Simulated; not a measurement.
## Nb3Te8Mo: balancing the decomposition

Computed with DFT PBE, scalar-relativistic, plane waves, PAW. Settings: cutoff 420 eV, Γ-centred meshes spaced at most about 0.3 Å⁻¹, and about 0.25 Å⁻¹ or finer for metals (2π included), Gaussian smearing. Cells run with spin keep no moment; the others have no spin polarisation.

Energies over the elements count from the elements' standard structures at the same level, with no fitted energy shifts.

All energies are static (0 K, no zero-point motion). No dispersion correction is applied, so the spacing and binding between layers, chains or molecules are poorly described (Nb3Te8Mo P-3m1, Te2Mo P6_3/mmc, NbTe2 C2/m). Spin–orbit coupling, which can matter for Te, is left out. The reference form of Te is held partly by dispersion forces, which this level lacks.

A trial structure of Nb3Te8Mo (reached from: Nb/Mo ordered on a cell of NbTe2; relaxed: space group P-3m1 (No. 164), a = 7.266 Å, c = 7.757 Å) has a formation energy of -0.343 eV/atom. At its composition the lowest mixture among the elements and 10 reference phases computed alike (others may be missing) consists of these:

```tsv
phase	source	ΔE_f (eV/atom)
Te2Mo (P6_3/mmc)	Materials Project	-0.267
NbTe2 (C2/m)	COD	-0.462
```

Question: Write the balanced decomposition and find its energy per atom, per formula unit and per mole of formula units.

Answer: Balancing Nb, Te and Mo gives Nb3Te8Mo → Te2Mo + 3 NbTe2. The left side holds 12 atoms, and the products take 3/12 (Te2Mo) and 9/12 (NbTe2) of them. The mixture therefore lies at 3/12 × (-0.267) + 9/12 × (-0.462) = -0.413 eV/atom. The reaction energy is -0.413 − (-0.343) = -0.070 eV/atom. Times 12 atoms that is -0.840 eV per Nb3Te8Mo, and times 96.485 it is -81 kJ per mole of Nb3Te8Mo. Decomposition is downhill, so the trial structure is unstable against this mixture.
